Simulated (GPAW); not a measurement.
# TiAs (Pm-3m) in GPAW: convergence with density grid spacing (A)

Aim: find how far density grid spacing (A) must go before the results for TiAs settle, at r2SCAN. This setting moves, with any that are tied to it; all else stays.

Everything below comes from runs of GPAW 26.7.0. Logs are shortened: lines on timing, memory, paths and dates and some standing lists are left out, and cuts for length are marked. The log counts tension as positive stress, the text compression.

## 1. The crystal as given

Symmetry: Pm-3m, No. 221, cubic system. The conventional cell has a = 3.195 Å, b = 3.195 Å, c = 3.195 Å, α = 90.00°, β = 90.00°, γ = 90.00°. Ti (site symmetry m-3m) is surrounded by 8 As at 2.77 Å. As (site symmetry m-3m) has 8 Ti at 2.77 Å as nearest neighbours.

The cell was built by a generator and needn't be a form met in nature.

## 2. With density grid spacing (A) 0.24

File run.py:

```python
from ase import Atoms
from ase.dft.bandgap import bandgap
from ase.io import write
from ase.units import GPa
from gpaw import GPAW, PW

atoms = Atoms(['Ti', 'As'],
              cell=[[3.19461, 0.0, 0.0],
                    [0.0, 3.19461, 0.0],
                    [0.0, 0.0, 3.19461]],
              scaled_positions=[[0.5, 0.5, 0.5],
                                [0.0, 0.0, 0.0]],
              pbc=True)

calc = GPAW(mode=PW(600),
            h=0.24,
            xc='MGGA_X_R2SCAN+MGGA_C_R2SCAN',
            kpts={'size': (8, 8, 8), 'gamma': True},
            occupations={'name': 'fermi-dirac', 'width': 0.05},
            nbands=19,
            convergence={'density': 1e-05, 'energy': 1e-05},
            maxiter=100,
            txt='gpaw.txt')
atoms.calc = calc
energy = atoms.get_potential_energy()
forces = atoms.get_forces()
stress = atoms.get_stress()
calc.write('gs.gpw')
write('result.traj', atoms)
print(f'Energy: {energy:.6f} eV')
print('Forces (eV/A):')
print(forces.round(4))
print('Stress (GPa):', (stress / GPa).round(3))
print('Fermi level:', round(calc.get_fermi_level(), 4), 'eV')
print(f'Gap: {bandgap(calc)[0]:.4f} eV, direct: {bandgap(calc, direct=True)[0]:.4f} eV')
```

Potentials or basis: GPAW PAW data sets (gpaw-data 1.2.1), pw.

Started as:

```bash
OMP_NUM_THREADS=1 python run.py
```

Run time: 28 s. Hardware: 1 thread of Arm Neoverse V1, shared host; peak memory 0.25 GiB.

Results:

- Free energy: -25.7629 eV
- Pressure: -1.7 GPa
- Band gap on the k mesh: none (metal or under the smearing width)

## 3. With density grid spacing (A) 0.2

run.py: that of step 2 with these lines changed.

```diff
@@ -15,3 +15,3 @@
 calc = GPAW(mode=PW(600),
-            h=0.24,
+            h=0.2,
             xc='MGGA_X_R2SCAN+MGGA_C_R2SCAN',
```

Potentials or basis: GPAW PAW data sets (gpaw-data 1.2.1), pw.

Started as:

```bash
OMP_NUM_THREADS=1 python run.py
```

It took 31 s on 1 thread of Arm Neoverse V1, shared host; peak memory 0.25 GiB.

What came out:

- Free energy: -25.7689 eV
- Pressure: -1.5 GPa
- Band gap on the k mesh: none (metal or under the smearing width)

## 4. With density grid spacing (A) 0.17

run.py: that of step 3 with these lines changed.

```diff
@@ -15,3 +15,3 @@
 calc = GPAW(mode=PW(600),
-            h=0.2,
+            h=0.17,
             xc='MGGA_X_R2SCAN+MGGA_C_R2SCAN',
```

Started as:

```bash
OMP_NUM_THREADS=1 python run.py
```

It took 44 s on 1 thread of Arm Neoverse V1, shared host; peak memory 0.25 GiB.

Results:

```yaml
Free_energy: -25.7701 eV
Pressure: -1.5 GPa
Band_gap_on_the_k_mesh: none (metal or under the smearing width)
```

## 5. With density grid spacing (A) 0.15

run.py: that of step 4 with these lines changed.

```diff
@@ -15,3 +15,3 @@
 calc = GPAW(mode=PW(600),
-            h=0.17,
+            h=0.15,
             xc='MGGA_X_R2SCAN+MGGA_C_R2SCAN',
```

Started as:

```bash
OMP_NUM_THREADS=1 python run.py
```

Run time: 98 s. Hardware: 1 thread of Arm Neoverse V1, shared host; peak memory 0.26 GiB.

The run converged. Its results:

* Free energy: -25.7707 eV
* Pressure: -1.5 GPa
* Band gap on the k mesh: none (metal or under the smearing width)

## 6. With density grid spacing (A) 0.13

run.py: that of step 5 with these lines changed.

```diff
@@ -15,3 +15,3 @@
 calc = GPAW(mode=PW(600),
-            h=0.15,
+            h=0.13,
             xc='MGGA_X_R2SCAN+MGGA_C_R2SCAN',
```

Potentials or basis: GPAW PAW data sets (gpaw-data 1.2.1), pw.

Started as:

```bash
OMP_NUM_THREADS=1 python run.py
```

Run time: 88 s. Hardware: 1 thread of Arm Neoverse V1, shared host; peak memory 0.27 GiB.

Results (log left out):

* Free energy: -25.7708 eV
* Pressure: -1.5 GPa
* Band gap on the k mesh: none (metal or under the smearing width)

## 7. With density grid spacing (A) 0.11

run.py: that of step 6 with these lines changed.

```diff
@@ -15,3 +15,3 @@
 calc = GPAW(mode=PW(600),
-            h=0.13,
+            h=0.11,
             xc='MGGA_X_R2SCAN+MGGA_C_R2SCAN',
```

Started as:

```bash
OMP_NUM_THREADS=1 python run.py
```

It took 3.2 min on 1 thread of Arm Neoverse V1, shared host; peak memory 0.29 GiB.

It converged, with:

| Quantity | Value |
| --- | --- |
| Free energy | -25.7710 eV |
| Pressure | -1.5 GPa |
| Band gap on the k mesh | none (metal or under the smearing width) |

## 8. With density grid spacing (A) 0.09

run.py: that of step 7 with these lines changed.

```diff
@@ -15,3 +15,3 @@
 calc = GPAW(mode=PW(600),
-            h=0.11,
+            h=0.09,
             xc='MGGA_X_R2SCAN+MGGA_C_R2SCAN',
```

Potentials or basis: GPAW PAW data sets (gpaw-data 1.2.1), pw.

Started as:

```bash
OMP_NUM_THREADS=1 python run.py
```

gpaw.txt:

```text
__  _  _
 | _ |_)|_||  |
 |__||  | ||/\| - 26.7.0

Input parameters:
  mode=PW(ecut=600.0),
  convergence={'density': 1e-05, 'energy': 1e-05},
  h=0.09,
  kpts=MonkhorstPack(size=(8, 8, 8), gamma=True),
  maxiter=100,
  nbands=19,
  occupations=Occupations(name='fermi-dirac', width=0.05),
  xc=XC(name='MGGA_X_R2SCAN+MGGA_C_R2SCAN')

Diagonalizing LCAO Hamiltonian
Converting LCAO to pw mode
   .-------.
  /|       |
 * |       |
 | |  Ti   |
 | .-------.
 |/       /
 As------*

Atoms  # Å, Bohr magnetons
|   | symbol |        x |        y |        z |    initial magnetic moments |
|---|--------|----------|----------|----------|-----------------------------|
| 0 |     Ti | 1.597305 | 1.597305 | 1.597305 | ( 0.0000,  0.0000,  0.0000) |
| 1 |     As | 0.000000 | 0.000000 | 0.000000 | ( 0.0000,  0.0000,  0.0000) |

Unit cell  # Å
| periodic |        x |        y |        z |  lengths |    angles |
|----------|----------|----------|----------|----------|-----------|
|      yes | 3.194610 | 0.000000 | 0.000000 | 3.194610 | 90.000000 |
|      yes | 0.000000 | 3.194610 | 0.000000 | 3.194610 | 90.000000 |
|      yes | 0.000000 | 0.000000 | 3.194610 | 3.194610 | 90.000000 |

Number of symmetries: 48
Symmetry operations  # r_c * U_cc + t_c -> r_c
|    | kind |            matrix            |
|----|------|------------------------------|
|  0 |  E   |  1, 0, 0,  0, 1, 0,  0, 0, 1 |
|  1 |  σ   |  1, 0, 0,  0, 1, 0,  0, 0,-1 |
|  2 |  σ   |  1, 0, 0,  0, 0, 1,  0, 1, 0 |
|  3 |  C4  |  1, 0, 0,  0, 0, 1,  0,-1, 0 |
|  4 |  C4  |  1, 0, 0,  0, 0,-1,  0, 1, 0 |
|  5 |  σ   |  1, 0, 0,  0, 0,-1,  0,-1, 0 |
|  6 |  σ   |  1, 0, 0,  0,-1, 0,  0, 0, 1 |
|  7 |  C2  |  1, 0, 0,  0,-1, 0,  0, 0,-1 |
|  8 |  σ   |  0, 1, 0,  1, 0, 0,  0, 0, 1 |
|  9 |  C2  |  0, 1, 0,  1, 0, 0,  0, 0,-1 |
| 10 |  C3  |  0, 1, 0,  0, 0, 1,  1, 0, 0 |
| 11 |  S6  |  0, 1, 0,  0, 0, 1, -1, 0, 0 |
| 12 |  S6  |  0, 1, 0,  0, 0,-1,  1, 0, 0 |
| 13 |  C3  |  0, 1, 0,  0, 0,-1, -1, 0, 0 |
| 14 |  C4  |  0, 1, 0, -1, 0, 0,  0, 0, 1 |
| 15 |  S4  |  0, 1, 0, -1, 0, 0,  0, 0,-1 |
| 16 |  C3  |  0, 0, 1,  1, 0, 0,  0, 1, 0 |
| 17 |  S6  |  0, 0, 1,  1, 0, 0,  0,-1, 0 |
| 18 |  σ   |  0, 0, 1,  0, 1, 0,  1, 0, 0 |
| 19 |  C4  |  0, 0, 1,  0, 1, 0, -1, 0, 0 |
| 20 |  C2  |  0, 0, 1,  0,-1, 0,  1, 0, 0 |
| 21 |  S4  |  0, 0, 1,  0,-1, 0, -1, 0, 0 |
| 22 |  S6  |  0, 0, 1, -1, 0, 0,  0, 1, 0 |
| 23 |  C3  |  0, 0, 1, -1, 0, 0,  0,-1, 0 |
| 24 |  S6  |  0, 0,-1,  1, 0, 0,  0, 1, 0 |
| 25 |  C3  |  0, 0,-1,  1, 0, 0,  0,-1, 0 |
| 26 |  C4  |  0, 0,-1,  0, 1, 0,  1, 0, 0 |
| 27 |  σ   |  0, 0,-1,  0, 1, 0, -1, 0, 0 |
| 28 |  S4  |  0, 0,-1,  0,-1, 0,  1, 0, 0 |
| 29 |  C2  |  0, 0,-1,  0,-1, 0, -1, 0, 0 |
| 30 |  C3  |  0, 0,-1, -1, 0, 0,  0, 1, 0 |
| 31 |  S6  |  0, 0,-1, -1, 0, 0,  0,-1, 0 |
| 32 |  C4  |  0,-1, 0,  1, 0, 0,  0, 0, 1 |
| 33 |  S4  |  0,-1, 0,  1, 0, 0,  0, 0,-1 |
| 34 |  S6  |  0,-1, 0,  0, 0, 1,  1, 0, 0 |
| 35 |  C3  |  0,-1, 0,  0, 0, 1, -1, 0, 0 |
| 36 |  C3  |  0,-1, 0,  0, 0,-1,  1, 0, 0 |
| 37 |  S6  |  0,-1, 0,  0, 0,-1, -1, 0, 0 |
| 38 |  σ   |  0,-1, 0, -1, 0, 0,  0, 0, 1 |
| 39 |  C2  |  0,-1, 0, -1, 0, 0,  0, 0,-1 |
| 40 |  σ   | -1, 0, 0,  0, 1, 0,  0, 0, 1 |
| 41 |  C2  | -1, 0, 0,  0, 1, 0,  0, 0,-1 |
| 42 |  C2  | -1, 0, 0,  0, 0, 1,  0, 1, 0 |
| 43 |  S4  | -1, 0, 0,  0, 0, 1,  0,-1, 0 |
| 44 |  S4  | -1, 0, 0,  0, 0,-1,  0, 1, 0 |
| 45 |  C2  | -1, 0, 0,  0, 0,-1,  0,-1, 0 |
| 46 |  C2  | -1, 0, 0,  0,-1, 0,  0, 0, 1 |
| 47 |  i   | -1, 0, 0,  0,-1, 0,  0, 0,-1 |

BZ-sampling:
  Number of BZ points: 512
  Number of IBZ points: 35

  Monkhorst-Pack size: [8, 8, 8]
  Monkhorst-Pack shift: [0.0625, 0.0625, 0.0625]

K-points  # in reciprocal-cell coordinates
|     |                                coordinates |     weight |
|-----|--------------------------------------------|------------|
|   0 | (  0.00000000,   0.00000000,   0.00000000) | 0.00195312 |
|   1 | (  0.12500000,   0.00000000,   0.00000000) | 0.01171875 |
|   2 | (  0.12500000,   0.12500000,   0.00000000) | 0.02343750 |
|   3 | (  0.12500000,   0.12500000,   0.12500000) | 0.01562500 |
|   4 | (  0.25000000,   0.00000000,   0.00000000) | 0.01171875 |
|   5 | (  0.25000000,   0.12500000,   0.00000000) | 0.04687500 |
|   6 | (  0.25000000,   0.12500000,   0.12500000) | 0.04687500 |
|   7 | (  0.25000000,   0.25000000,   0.00000000) | 0.02343750 |
|   8 | (  0.25000000,   0.25000000,   0.12500000) | 0.04687500 |
|   9 | (  0.25000000,   0.25000000,   0.25000000) | 0.01562500 |
| ... |                                            |            |
|  34 | (  0.50000000,   0.50000000,   0.50000000) | 0.00195312 |

Plane wave coefficients: 1108
Cutoff: 600.0 eV

Spin-components: 1 (collinear spins)
Bands:           19
Projectors:      11
Spin-degeneracy: 2
Datatype:        complex128

Parallelization:
  kpt:    1
  domain: 1
  band:   1

Density:
  Valence electrons: 17.0
  Components: 1
  Grid points: [36 36 36]
  Charge: 0.0  # |e|

Potential:
  Grid points: [36 36 36]

species:
  Ti:
    name:    Titanium
    Z:       22.0
    valence: 12
    core:    10
    charge:  0.0  # [|e|]
    compensation charges:
      type: gauss
      rc: 0.38  # [Å]
      lmax: 2
    cutoffs:
      filter: 2.23  # [Å]
      core: 1.02  # [Å]
    projectors
    | kind |    occ | energy [eV] | rcut [Å] |
    |------|--------|-------------|----------|
    |   3s |  2.000 |     -62.623 |    1.270 |
    |   4s |  2.000 |      -4.466 |    1.270 |
    |   3p |  6.000 |     -38.862 |    1.058 |
    |   4p |  0.000 |      -1.466 |    1.058 |
    |   3d |  2.000 |      -4.258 |    1.058 |
    |    d |        |      22.953 |    1.058 |

    Using partial waves for Ti as LCAO basis

  As:
    name:    Arsenic
    Z:       33.0
    valence: 5
    core:    28
    charge:  0.0  # [|e|]
    compensation charges:
      type: gauss
      rc: 0.33  # [Å]
      lmax: 2
    cutoffs:
      filter: 1.87  # [Å]
      core: 2.96  # [Å]
    projectors
    | kind |    occ | energy [eV] | rcut [Å] |
    |------|--------|-------------|----------|
    |   4s |  2.000 |     -14.487 |    1.058 |
    |   4p |  3.000 |      -5.196 |    1.058 |
    |    s |        |      12.725 |    1.058 |
    |    p |        |      22.016 |    1.058 |
    |    d |        |       0.000 |    1.058 |

    Using partial waves for As as LCAO basis

Reference energy: -84726.987882  # eV

eigensolver:
  PPCG
  Converge bands: occupied
  niter=2

density mixing:
  MSR1-Mixer
  Pratt-step length: 0.05
  Maximum mixing coefficient: 0.75
  Old densities: 10
  SVD Regularization: 0.005
  Good broyden scale: 1.0
  Trust region scale: 1.0
  Backstep threshold: 4.0
  History deletion threshold: 6.0
  Fourier metric: weight=20.0, sigma=0.015

occupation numbers:
  Fermi-Dirac:
    width: 0.0500  # eV

poisson solver:
  ecut: 4800.0  # eV

xc functional:
  name: MGGA_X_R2SCAN+MGGA_C_R2SCAN with 2 nearest neighbor stencil

convergence criteria:
- Maximum integral of absolute [dens]ity change: 1e-05 electrons / valence electron
- Maximum [total energy] change in last 3 cyles: 1e-05 eV / valence electron
- Maximum integral of absolute [eigenst]ate change: 4e-08 eV^2 / valence electron
maximum number of iterations: 100

SCF iterations
|iter     | |      energy | eigst |  dens |
|---------|-|-------------|-------|-------|
|iter:   1| |  -30.296050 | +0.07 |       |
|iter:   2| |  -25.874700 | -1.72 | -1.36 |
|iter:   3| |-516211.811608 | +5.32 | -1.30 |
|iter:   4| |  -29.582425 | +1.34 | +1.66 |
|iter:   5| |  -25.383480 | +0.40 | -0.43 |
|iter:   6| |  -25.732625 | -1.66 | -1.86 |
|iter:   7| |  -25.761108 | -3.23 | -2.06 |
|iter:   8| |  -25.762320 | -3.12 | -2.46 |
|iter:   9| |  -25.762412 | -4.89 | -2.98 |
|iter:  10| |  -25.762406c| -5.48 | -3.38 |
|iter:  11| |  -25.762414c| -6.67 | -3.52 |
|iter:  12| |  -25.762417c| -7.80c| -4.36 |
|iter:  13| |  -25.762417c| -7.56c| -4.59 |
|iter:  14| |  -25.762417c| -8.08c| -5.01c|

Converged in 14 steps
Energy contributions relative to reference atoms: (reference = -84726.987882)

Energy contributions:
  Kinetic:          15.010349
  Coulomb:         -13.074025
  Zero:             -0.317483
  External:          0.000000
  Xc:              -27.372506
  Entropy:          -0.017503
  Spinorbit:         0.000000
  ----------------------------
  Free energy:     -25.771168
  Extrapolated:    -25.762417

dipole moment: (-10.558328, -10.558328, -10.558328)  # |e|*Ang

Fermi level: 9.595
Eigenvalues  # (at kpt = [0.000, 0.000, 0.000])
| band index |      eig [eV] | occ [0-2] |
|------------|---------------|-----------|
|          0 |       -49.760 |     2.000 |
|          1 |       -24.910 |     2.000 |
|          2 |       -24.910 |     2.000 |
|          3 |       -24.910 |     2.000 |
|          4 |        -4.405 |     2.000 |
|          5 |         8.270 |     2.000 |
|          6 |         8.270 |     2.000 |
|          7 |        10.276 |     0.000 |
|          8 |        10.276 |     0.000 |
|          9 |        10.276 |     0.000 |
|         10 |        11.612 |     0.000 |
|         11 |        11.612 |     0.000 |
|         12 |        11.612 |     0.000 |
|         13 |        15.837 |     0.000 |
|         14 |        19.091 |     0.000 |
|        ... |               |           |
|         18 |        29.355 |     0.000 |

No gap
No difference between direct/indirect transitions

Forces  # eV/Ang
|       x |       y |       z |
|---------|---------|---------|
| 0.00000 | 0.00000 | 0.00000 |  # Ti   0
| 0.00000 | 0.00000 | 0.00000 |  # As   1

Stress tensor  # eV/Ang^3
|        x |        y |        z |
|----------|----------|----------|
| 0.009391 | 0.000000 | 0.000000 |
| 0.000000 | 0.009391 | 0.000000 |
| 0.000000 | 0.000000 | 0.009391 |

# Writing to gs.gpw (mode='')
```

Wall time 5 min (1 thread of Arm Neoverse V1, shared host); peak memory 0.34 GiB.

What came out:

```
Free energy            : -25.7712 eV
Pressure               : -1.5 GPa
Band gap on the k mesh : none (metal or under the smearing width)
```

## 9. Summary

```
density grid spacing (A)  energy less the tightest run, at zero smearing (meV/atom)  pressure (GPa)  SCF cycles  CPU time (s)  peak memory (GiB)
                    0.24                                                       4.12           -1.67          14            28               0.25
                     0.2                                                       1.15           -1.51          15            31               0.25
                    0.17                                                       0.56           -1.51          14            44               0.25
                    0.15                                                       0.24           -1.51          14            98               0.26
                    0.13                                                       0.20           -1.51          14            88               0.27
                    0.11                                                       0.06           -1.51          14           190               0.29
                    0.09                                                       0.00           -1.50          14           300               0.34
```

Against the tightest run, the energy stays within 1 meV/atom from 0.17 on; the pressure stays within 0.1 GPa from 0.2 on. The tightest run that finished is the yardstick and may itself not be fully converged.

Caveats: the PAW data sets were made with another functional, which shifts forces and pressure a little.
